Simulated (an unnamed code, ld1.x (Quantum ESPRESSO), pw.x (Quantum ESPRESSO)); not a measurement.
## From atom to crystal: RRKJ potential for hafnium (Hf)

```json
{
 "Element": "Hf (Z = 72)",
 "Generator": "ld1.x (Quantum ESPRESSO) 7.5",
 "Type": "norm-conserving RRKJ (Kleinman–Bylander form)",
 "Functional": "PBE",
 "Relativity": "scalar-relativistic",
 "Frozen core": "[Xe] 4f14",
 "Valence charge": "4",
 "Reference configuration": "5d2 6s2 6p0",
 "Partial waves": "6p (bound, empty): rc 3.35 bohr; 5d (bound): rc 2.75 bohr; 5f channel at 0.2 Ry: rc 3.60 bohr; 6s (bound): rc 2.15 bohr",
 "Local potential": "the s channel",
 "Core correction": "a·sin(br)/r model core inside 1.35 bohr",
 "rho0": "0.01"
}
```

Atomic tests: cutoffs needed: 18 Ry and 35 Ry (the cutoffs (Ry, on a coarse ladder) from which the occupation-weighted sum of valence levels, in a spherical-Bessel basis at the reference potential, stays within 10 and 1 mRy of its value at 400 Ry); ghost test: no extra level below or beside the all-electron valence levels (p, d, f, s tested) (spherical-Bessel basis up to 400 Ry, 20 bohr box); largest excitation error: -299 meV (all-electron minus pseudo) for 5d1 6s0 6p0, out of 7 test configurations.

Crystal test: sc Hf in pw.x 7.5, no spin, 11³ k-points, Fermi–Dirac smearing 0.01 Ry, cutoffs 50/200 Ry. The reference is all-electron LAPW (unnamed code) with the same functional, mesh and smearing; V0 and B0 come from Birch–Murnaghan fits to the pressures at five volumes. Errors are pseudo minus all-electron; Δ is the rms difference of the E(V) curves that follow from these fits, minima aligned, over ±6 % about the mean V0. Mesh and smearing are coarse, so the numbers serve the comparison and aren't converged zero-temperature values; the lattice is a test structure that the element need not adopt.

```json
{"V (Å³/atom)": "23.742", "P all-electron (GPa)": "3.69", "P pseudo (GPa)": "2.70"}
{"V (Å³/atom)": "24.367", "P all-electron (GPa)": "1.59", "P pseudo (GPa)": "0.73"}
{"V (Å³/atom)": "24.992", "P all-electron (GPa)": "-0.29", "P pseudo (GPa)": "-1.04"}
{"V (Å³/atom)": "25.617", "P all-electron (GPa)": "-1.98", "P pseudo (GPa)": "-2.63"}
{"V (Å³/atom)": "26.242", "P all-electron (GPa)": "-3.49", "P pseudo (GPa)": "-4.09"}
```

All-electron: a0 = 2.920 Å (V0 = 24.89 Å³/atom), B0 = 72.2 GPa.

Pseudopotential: mean pressure error (GPa): -0.77; a0 (Å): 2.909; a0 error (%): -0.37; B0 error (%): -2.4; Δ (meV/atom): 4.3. The largest radius (3.60 bohr) exceeds half the bond length (2.76 bohr), so the spheres overlap, which is one possible source of error among others. The logarithmic derivative shows an extra or strongly shifted pseudo pole above the reference energy (s near 1.58 Ry).

Problem. At the middle volume, how do free energy and pressure move when the wave cutoff is lowered (ecutrho kept at four times it)?

Solution.

| cutoff (Ry) | shift of F (meV/atom) | shift of P (GPa) |
| --- | --- | --- |
| 22 | +19.9 | +0.06 |
| 30 | +8.9 | -0.52 |
| 40 | +8.4 | -0.10 |

Input at the middle volume:

```
&control
  calculation='scf', prefix='x', pseudo_dir='./', outdir='./tmp', tstress=.true., disk_io='none'
/
&system
  ibrav=0, nat=1, ntyp=1, ecutwfc=50, ecutrho=200, nbnd=9,
  occupations='smearing', smearing='fd', degauss=0.01
/
&electrons
  conv_thr=1e-09, mixing_beta=0.4, electron_maxstep=70
/
ATOMIC_SPECIES
Hf 1.0 Hf.UPF
CELL_PARAMETERS angstrom
  2.92370581 0.00000000 0.00000000
  0.00000000 2.92370581 0.00000000
  0.00000000 0.00000000 2.92370581
ATOMIC_POSITIONS crystal
Hf 0.0000 0.0000 0.0000
K_POINTS automatic
11 11 11 0 0 0
```

```bash
pw.x < Hf.scf.in > Hf.scf.out
```

Lines of the output:

```
Message from routine setup:
     using ibrav=0 with symmetry is DISCOURAGED, use correct ibrav instead
     lattice parameter (alat)  =       5.5250  a.u.
     unit-cell volume          =     168.6544 (a.u.)^3
     number of electrons       =         4.00
     number of Kohn-Sham states=            9
     kinetic-energy cutoff     =      50.0000  Ry
     charge density cutoff     =     200.0000  Ry
     scf convergence threshold =      1.0E-09
     Exchange-correlation= PBE
     number of k points=    56  Fermi-Dirac smearing, width (Ry)=  0.0100
     iteration #  1     ecut=    50.00 Ry     beta= 0.40
     total energy              =     -23.61984006 Ry
     estimated scf accuracy    <       0.00880563 Ry
     iteration #  2     ecut=    50.00 Ry     beta= 0.40
     total energy              =     -23.61963270 Ry
     estimated scf accuracy    <       0.00200670 Ry
     iteration #  3     ecut=    50.00 Ry     beta= 0.40
     total energy              =     -23.61987913 Ry
     estimated scf accuracy    <       0.00013983 Ry
     iteration #  4     ecut=    50.00 Ry     beta= 0.40
     total energy              =     -23.61988655 Ry
     estimated scf accuracy    <       0.00000291 Ry
     iteration #  5     ecut=    50.00 Ry     beta= 0.40
     total energy              =     -23.61988727 Ry
     estimated scf accuracy    <       0.00000121 Ry
     iteration #  6     ecut=    50.00 Ry     beta= 0.40
     total energy              =     -23.61988741 Ry
     estimated scf accuracy    <       0.00000002 Ry
     iteration #  7     ecut=    50.00 Ry     beta= 0.40
     the Fermi energy is     7.3644 ev
!    total energy              =     -23.61988741 Ry
     estimated scf accuracy    <          1.1E-10 Ry
     smearing contrib. (-TS)   =      -0.00801829 Ry
     The total energy is F=E-TS. E is the sum of the following terms:
     one-electron contribution =       5.03055342 Ry
     hartree contribution      =       0.05537935 Ry
     xc contribution           =     -20.48119857 Ry
     ewald contribution        =      -8.21660332 Ry
     convergence has been achieved in   7 iterations
          total   stress  (Ry/bohr**3)                   (kbar)     P=      -10.37
     Message from routine punch:
     Nothing written, as per user request (disk_io='none')
```

The run at the middle volume (56 k-points, 7 iterations) took about 4.2 s on one core of a shared host (Neoverse-V1, 32 threads, 247 GiB, load 47).
